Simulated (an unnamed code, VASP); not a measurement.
# CuCl in VASP and in the unnamed code

```
Cu Cl
1.0
     0.00000    2.57911    2.57911
     2.57911    0.00000    2.57911
     2.57911    2.57911    0.00000
Cu Cl
1 1
Direct
  0.00000 0.00000 0.00000
  0.25000 0.25000 0.25000
```

Change from the starting cell: hydrostatic strain -3.7%.

Alike in both runs: task single point; functional HSE06; k mesh 6 × 6 × 6; no spin polarisation.

|  | VASP | unnamed code |
| --- | --- | --- |
| version | VASP 6.6.1 | unnamed code |
| potentials or method | VASP PAW PBE potentials, release 64 (Cu, Cl) | plane waves, PAW |
| plane-wave cutoff (eV) | 520 | 420 |
| occupations | gaussian, width 0.01 eV | fixed |
| valence electrons in the cell | 18 | 26 |

```tsv
	VASP	unnamed code	unnamed code less VASP
gap on the k mesh at the Fermi level (eV)	2.56	2.59	+0.031
pressure (GPa)	11.2	11.5	+0.30
```

The two sets of potentials don't hold the same shells in valence. The unnamed code warned: «stress_exchange_threshold_loose».

Caveats: the PAW data sets were made with another functional, which shifts forces and pressure a little (VASP).

Run times:

- unnamed code: 21 s of wall time on 4 threads (processor not recorded), started by `dft run input.yaml --threads 4 --pin off --max-ram 3686MiB --backend cpu --events-out ev --progress --plain --runs-dir out`.

Each time is that of a single run on a host shared with other jobs, which can slow it. A run may also have computed things that aren't shown. The unnamed code was a development build.
